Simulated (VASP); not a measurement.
**A VASP 6.6.1 single-point calculation on ZnSnN$_{2}$**

INCAR

```
EDIFF = 1E-7
ENCUT = 520
PREC = Accurate
ISIF = 2
SIGMA = 0.02
LASPH = .TRUE.
IBRION = -1
NELM = 120
NSW = 0
METAGGA = MBJ
LREAL = .FALSE.
LCHARG = .FALSE.
ISMEAR = -1
LWAVE = .FALSE.
NBANDS = 26
```

KPOINTS

```
KPOINTS created by Atomic Simulation Environment
0
Monkhorst-Pack
8 8 8
0 0 0
```

POSCAR

```
Zn Sn N
 1.0000000000000000
     1.6938911213196415    0.9779684948718119    5.4691800203564016
    -1.6938911213196415    0.9779684948718119    5.4691800203564016
    -0.0000000000000000   -1.9559369897436238    5.4691800203564016
 Zn  Sn  N
   1   1   2
Cartesian
  1.6938911213196417  0.9779684948718121  5.5591334064131059
 -0.0000000000000000  0.0000000000000000  8.1232524330154217
  0.0000000000000000  0.0000000000000000  6.1084901770304700
 -0.0000000000000001 -0.0000000000000000 14.3914991124092708
```

The recommended PBE PAW datasets give the neutral cell 36 valence electrons.

Command

```
mpirun -np 1 vasp_std
```

Question: How does this run end, and what does it give?

Answer: It converged. Results: gap between bands v and c on the k mesh 0.00 eV; least direct gap on the k mesh 0.00 eV. Band v is the last that the valence electrons fill when counted band by band, and c is the next.

OSZICAR

```
N       E                     dE             d eps       ncg     rms          rms(c)
DAV:   1     0.728198547068E+03    0.72820E+03   -0.17783E+04  3170   0.207E+03
DAV:   2     0.432741930871E+03   -0.29546E+03   -0.28006E+03  3232   0.447E+02
DAV:   3     0.392716586879E+03   -0.40025E+02   -0.39192E+02  3606   0.157E+02
DAV:   4     0.391124021973E+03   -0.15926E+01   -0.15826E+01  3660   0.325E+01
DAV:   5     0.391089324549E+03   -0.34697E-01   -0.34677E-01  4066   0.487E+00    0.154E+01
DAV:   6     0.396514176187E+03    0.54249E+01   -0.65730E+01  4708   0.216E+02    0.159E+01
DAV:   7     0.396160343891E+03   -0.35383E+00   -0.22886E+01  4034   0.583E+01    0.845E+00
DAV:   8     0.398000812909E+03    0.18405E+01   -0.39356E+00  3456   0.177E+01    0.515E+00
DAV:   9     0.398367485257E+03    0.36667E+00   -0.10166E+00  3582   0.164E+01    0.229E+00
DAV:  10     0.398987645970E+03    0.62016E+00   -0.28447E-01  3802   0.562E+00    0.116E+00
...
DAV:  49     0.400251484996E+03    0.35017E-06    0.36135E-12  1572   0.406E-06    0.231E-06
DAV:  50     0.400251485509E+03    0.51260E-06    0.22340E-12  1572   0.507E-06    0.111E-06
DAV:  51     0.400251485934E+03    0.42470E-06   -0.12444E-12  1568   0.336E-06    0.122E-06
DAV:  52     0.400251486110E+03    0.17587E-06   -0.12581E-12  1566   0.249E-06    0.830E-07
DAV:  53     0.400251486293E+03    0.18360E-06   -0.14454E-12  1566   0.129E-06    0.774E-07
DAV:  54     0.400251486448E+03    0.15523E-06   -0.26736E-12  1566   0.145E-06    0.468E-07
DAV:  55     0.400251486599E+03    0.15112E-06   -0.23844E-12  1566   0.882E-07    0.386E-07
DAV:  56     0.400251486834E+03    0.23493E-06    0.88239E-13  1566   0.977E-07    0.129E-07
DAV:  57     0.400251486804E+03   -0.30353E-07    0.23042E-12  1566   0.831E-07
   1 F= 0.40025149E+03 E0= 0.40025167E+03  d E =-.362843E-03
```

Standard output (part)

```
POSCAR found type information on POSCAR ZnSnN
 POSCAR found :  3 types and       4 ions
 LDA part: xc-table for (None), standard interpolation
 POSCAR, INCAR and KPOINTS ok, starting setup
 WAVECAR not read
 entering main loop
```

The shifted mesh misses Γ, so a band edge there is missed. The MBJ potential has no energy functional, so only its levels carry meaning.

On sound settings PBE gives a gap of -0.02 eV on its mesh and a pressure of 5.0 GPa for the intended cell.

Run time: the VASP run behind this (4 atoms in its input) took 14 min (wall time) on one MPI rank of Intel Xeon Platinum 8488C. The host was shared, so the time is rough.
